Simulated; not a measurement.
# What a trial cell of HgO₂ relaxes into

All numbers below come from DFT PBE, scalar-relativistic, plane waves, PAW. Cutoff 420 eV, Γ-centred k mesh, Gaussian smearing, no spin polarisation in the final step.

The start puts HgO₂ on the cubic Laves (C15) structure type (Fd-3m, No. 227), with Hg in place of Mg, O in place of Cu, at a guessed volume.

```yaml
crystal:
  lattice:
    - [0.00000, 3.43457, 3.43457]
    - [3.43457, 0.00000, 3.43457]
    - [3.43457, 3.43457, 0.00000]
  atoms:
    - { symbol: Hg, position: [0.00000, 0.00000, 0.00000] }
    - { symbol: Hg, position: [0.25000, 0.25000, 0.25000] }
    - { symbol: O, position: [0.62500, 0.62500, 0.62500] }
    - { symbol: O, position: [0.12500, 0.62500, 0.62500] }
    - { symbol: O, position: [0.62500, 0.62500, 0.12500] }
    - { symbol: O, position: [0.62500, 0.12500, 0.62500] }
```

Cell and atoms relax at zero pressure; the relaxation can't lower the symmetry of the start. After a coarse first stage the cell is made exact in the group found at 0.06 Å.

Formation energies are uncorrected and refer to the elements' standard structures at the same level (O₂ as a molecule).

Q: Describe the relaxed structure.

A: It keeps Fd-3m (No. 227). The result has the cubic Laves (C15) structure. Conventional cell: a = 6.608 Å. Hg is coordinated by 12 O at 2.74 Å and 4 Hg at 2.86 Å; around O lie 6 O at 2.34 Å and 6 Hg at 2.74 Å.

```cif
data_structure
_symmetry_space_group_name_H-M 'Fd-3m:1'
_symmetry_Int_Tables_number 227
_cell_length_a 6.6084
_cell_length_b 6.6084
_cell_length_c 6.6084
_cell_angle_alpha 90.000
_cell_angle_beta 90.000
_cell_angle_gamma 90.000
_cell_volume 288.60
loop_
_atom_site_label
_atom_site_type_symbol
_atom_site_symmetry_multiplicity
_atom_site_Wyckoff_symbol
_atom_site_fract_x
_atom_site_fract_y
_atom_site_fract_z
_atom_site_occupancy
Hg1 Hg 8 b 0.00000 0.00000 0.50000 1
O1 O 16 c 0.12500 0.12500 0.12500 1
```

Q: What are its volume, energy, density and gap?

A: The volume per atom is 12.02 Å³, the density is 10.71 g/cm³ and the energy over the elements is 1.19 eV/atom. The gap on the 10×10×10 mesh is 0 eV (a metal).

The final run used a 10×10×10 mesh on its 6-atom cell and 0.10 eV smearing. For metals, differences of a few meV/atom aren't resolved. Spin–orbit coupling is left out. A structure relaxed within its symmetry needn't be a true minimum. The steps took roughly 70 core-seconds in all.

Cost: 3 runs of about 1.1 core-minutes in all, on Intel Xeon Platinum 8259CL (Skylake/Cascade Lake) (shared hosts).